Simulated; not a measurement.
Method: DFT PBE, scalar-relativistic, plane waves, PAW. All cells share a 420 eV cutoff and Γ-centred k meshes spaced at most about 0.3 Å⁻¹ (about 0.25 or finer for metals, 2π included). No spin polarisation.

These are static total energies at zero pressure.

Compare these two cells of Sn₄GeTe₂, each relaxed at this level.

A.

```cif
data_structure
_symmetry_space_group_name_H-M 'R-3m:H'
_symmetry_Int_Tables_number 166
_cell_length_a 4.3262
_cell_length_b 4.3262
_cell_length_c 40.8148
_cell_angle_alpha 90.000
_cell_angle_beta 90.000
_cell_angle_gamma 120.000
_cell_volume 661.55
loop_
_atom_site_label
_atom_site_type_symbol
_atom_site_symmetry_multiplicity
_atom_site_Wyckoff_symbol
_atom_site_fract_x
_atom_site_fract_y
_atom_site_fract_z
_atom_site_occupancy
Sn1 Sn 6 c 0.66667 0.33333 0.03400 1
Sn2 Sn 6 c 0.33333 0.66667 0.08832 1
Ge1 Ge 3 a 0.00000 0.00000 0.00000 1
Te1 Te 6 c 0.66667 0.33333 0.20559 1
```

B.

```cif
data_structure
_symmetry_space_group_name_H-M 'R-3m:H'
_symmetry_Int_Tables_number 166
_cell_length_a 4.3521
_cell_length_b 4.3521
_cell_length_c 38.9649
_cell_angle_alpha 90.000
_cell_angle_beta 90.000
_cell_angle_gamma 120.000
_cell_volume 639.16
loop_
_atom_site_label
_atom_site_type_symbol
_atom_site_symmetry_multiplicity
_atom_site_Wyckoff_symbol
_atom_site_fract_x
_atom_site_fract_y
_atom_site_fract_z
_atom_site_occupancy
Sn1 Sn 6 c 0.33333 0.66667 0.80528 1
Sn2 Sn 6 c 0.33333 0.66667 0.96412 1
Ge1 Ge 3 a 0.00000 0.00000 0.00000 1
Te1 Te 6 c 0.66667 0.33333 0.76276 1
```

Problem. Which placement of the atoms is lower in energy, and by how much?

Solution. They are level within the accuracy (under 1 meV/atom apart). The two share one framework of sites and differ in which element sits where. A has space group R-3m (No. 166), 31.5 Å³/atom and no gap on its mesh; B has space group R-3m (No. 166), 30.4 Å³/atom and no gap. Counting Ge or Te atoms around Sn (for each partner element, those within 1.25 times its shortest distance or 1.15 times the sum of covalent radii, where it is the nearest in units of that sum or under 1.3; a slash parts the counts of unlike sites), A has Sn 3 and B has Sn 3/6. Both come from invented guesses.

The k mesh leaves some 4 meV/atom of noise in the energy of each metallic cell. No dispersion correction is applied, so the spacing and binding between layers, chains or molecules are poorly described (R-3m at 31.5 Å³/atom), and this can change margins and order among such cells. These runs have no spin–orbit coupling, which can matter for Te. The zero gap of R-3m at 31.5 Å³/atom, R-3m at 30.4 Å³/atom may come from the functional, which often closes small gaps.
